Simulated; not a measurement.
Computed with DFT PBE, scalar-relativistic, plane waves, PAW. Settings: cutoff 420 eV, Γ-centred meshes spaced at most about 0.3 Å⁻¹ (2π included), Gaussian smearing. No spin polarisation.

All energies are static (0 K, no zero-point motion).

Two relaxed structures of PdPt3S8:

A.

```
Pd Pt S
1.0
     5.47671    0.00000    0.00000
     0.00310    5.56523    0.00000
     0.05349    0.07096    9.31624
Pd Pt S
1 3 8
Direct
  0.00000 0.00000 0.00000
  0.50000 0.00000 0.50000
  0.50000 0.50000 0.00000
  0.00000 0.50000 0.50000
  0.89262 0.88681 0.43157
  0.60526 0.11445 0.93126
  0.39130 0.61319 0.56839
  0.10720 0.38751 0.06802
  0.10738 0.11319 0.56843
  0.39474 0.88555 0.06874
  0.60870 0.38681 0.43161
  0.89280 0.61249 0.93198
```

B.

```
Pd Pt S
1.0
     3.57234    0.00000    0.00000
    -1.78617    3.09374    0.00000
     0.00000    0.00000   25.85166
Pd Pt S
1 3 8
Direct
  0.00000 0.00000 0.00000
  0.00000 0.00000 0.24838
  0.00000 0.00000 0.50000
  0.00000 0.00000 0.75162
  0.66667 0.33333 0.20081
  0.66667 0.33333 0.45242
  0.66667 0.33333 0.70404
  0.66667 0.33333 0.95244
  0.33333 0.66667 0.04756
  0.33333 0.66667 0.29596
  0.33333 0.66667 0.54758
  0.33333 0.66667 0.79919
```

Task: Which would you expect to be lower, and how large is the difference?

Result: B is lower, by 8 meV/atom. A has space group P-1 (No. 2), 23.7 Å³/atom and a gap of 1.02 eV on its mesh; B has Pd and Pt ordered on cadmium iodide sites, space group P-3m1 (No. 164), 23.8 Å³/atom and a gap of 1.10 eV. Counting S atoms around Pd and Pt (those within 1.25 times the shortest such distance or 1.15 times the sum of covalent radii), A has Pd 4, Pt 4 and B has Pd 6, Pt 6. A holds S–S pairs (shortest 2.13 Å); in B the shortest S–S distance is 3.21 Å. In A, Pd has 4 S at 2.33–2.34 Å; Pt on its first site is surrounded by 4 S at 2.32–2.33 Å; S on its first site is surrounded by 1 S at 2.15 Å and 2 Pt at 2.32–2.33 Å; 5 more sites not described. In B, around Pd lie 6 S at 2.40 Å; Pt on a site of symmetry 3m has 6 S at 2.40 Å; S on its first site is surrounded by 3 Pt at 2.40 Å; 4 more sites not described. Both come from invented guesses. Shaken at random and relaxed again, A came back. Shaken at random and relaxed again, B came back. Checks on A: no imaginary mode at Γ (other wave vectors untested).

No dispersion correction is applied, so the spacing and binding between layers, chains or molecules are poorly described (P-1, P-3m1), and this can change margins and order among such cells. These runs have no spin–orbit coupling, which can matter for Pt. Kohn–Sham gaps at this level usually fall short of measured ones.
